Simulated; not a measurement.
Polymorphs of CaTl4O3

These are results of DFT PBE, scalar-relativistic, plane waves, PAW, not measurements. Settings: cutoff 420 eV, Γ-centred meshes spaced at most about 0.3 Å⁻¹, and about 0.25 Å⁻¹ or finer for metals (2π included), Gaussian smearing. No spin polarisation.

Formation energies are uncorrected and refer to the elements' standard structures at the same level (O₂ as a molecule).

All energies are static (0 K, no zero-point motion). The comparison covers the computed candidates alone. No dispersion correction is applied, so the spacing and binding between layers, chains or molecules are poorly described (R-3m), and this can change margins and order among such cells. These runs have no spin–orbit coupling, which can matter for Tl. Kohn–Sham gaps at this level usually fall short of measured ones. The missing spin–orbit coupling can work the other way here. The zero gap of P-6 may come from the functional, which often closes small gaps.

Invented guesses were relaxed alike, and ends that match in structure were merged. ΔE counts from the first row. Coordination counts O atoms around Ca and Tl (those within 1.25 times the shortest such distance or 1.15 times the sum of covalent radii; the shortest distance is added where it is long for a bond; a slash parts the counts of unlike sites).

| # | reached from | type and space group | atoms | Å³/atom | coordination | ΔE (meV/atom) | gap on mesh (eV) |
| --- | --- | --- | --- | --- | --- | --- | --- |
| 1 | KCd4P3 type (R-3m) | R-3m (No. 166) | 8 | 22.2 | Ca 6, Tl 3 from 2.6 Å | 0 | 0.96 |
| 2 | random cell | P-6 (No. 174) | 8 | 26.5 | Ca 3, Tl 2/3 from 2.9 Å | 295 | 0.00 |
| 3 | VCu3Se4 type (P-43m) | P-43m (No. 215) | 8 | 22.0 | Ca 6, Tl 3 from 2.6 Å | 480 | 0.47 |

The lowest: Space group R-3m (No. 166), trigonal, a = 3.545 Å, c = 48.872 Å. Ca has 6 O at 2.42 Å; Tl on its first site has 3 O at 2.60 Å; Tl on its second site has 3 O at 2.56 Å; around O on a site of symmetry 3m lie 3 Ca at 2.42 Å and 3 Tl at 2.60 Å; around O on a site of symmetry -3m lie 6 Tl at 2.56 Å. Its energy over the elements is −1.170 eV/atom. Whether it is stable depends on the other phases of the system, which aren't compared here. An observed structure of this formula, if there is one, may be missing.

Space group R-3m:H (No. 166). a = 3.545 Å, b = 3.545 Å, c = 48.872 Å, α = 90.00°, β = 90.00°, γ = 120.00°
| atom | site | symmetry | x | y | z |
| --- | --- | --- | --- | --- | --- |
| Ca | 3b | -3m | 0.3333 | 0.6667 | 0.1667 |
| Tl | 6c | 3m | 0.0000 | 0.0000 | 0.1076 |
| Tl | 6c | 3m | 0.0000 | 0.0000 | 0.3018 |
| O | 6c | 3m | 0.0000 | 0.0000 | 0.1930 |
| O | 3a | -3m | 0.0000 | 0.0000 | 0.0000 |

The second: Space group P-6 (No. 174), hexagonal, a = 8.110 Å, c = 3.727 Å. Ca has 3 O at 2.18 Å; Tl on a site of symmetry m is surrounded by 2 O at 2.37 Å and 4 Tl at 3.34–3.46 Å; around Tl on a site of symmetry -6 lie 3 O at 2.86 Å, 6 Tl at 3.46 Å and 2 Tl at 3.73 Å; around O lie 1 Ca at 2.18 Å, 2 Tl at 2.37 Å and 1 Tl at 2.86 Å. Counting O atoms around Ca and Tl, the first has Ca 6, Tl 3 from 2.6 Å and the second has Ca 3, Tl 2/3 from 2.9 Å. Cells relaxed within their symmetry can be saddle points. Some candidate types were left out of the draw beforehand, so a known form may be missing.
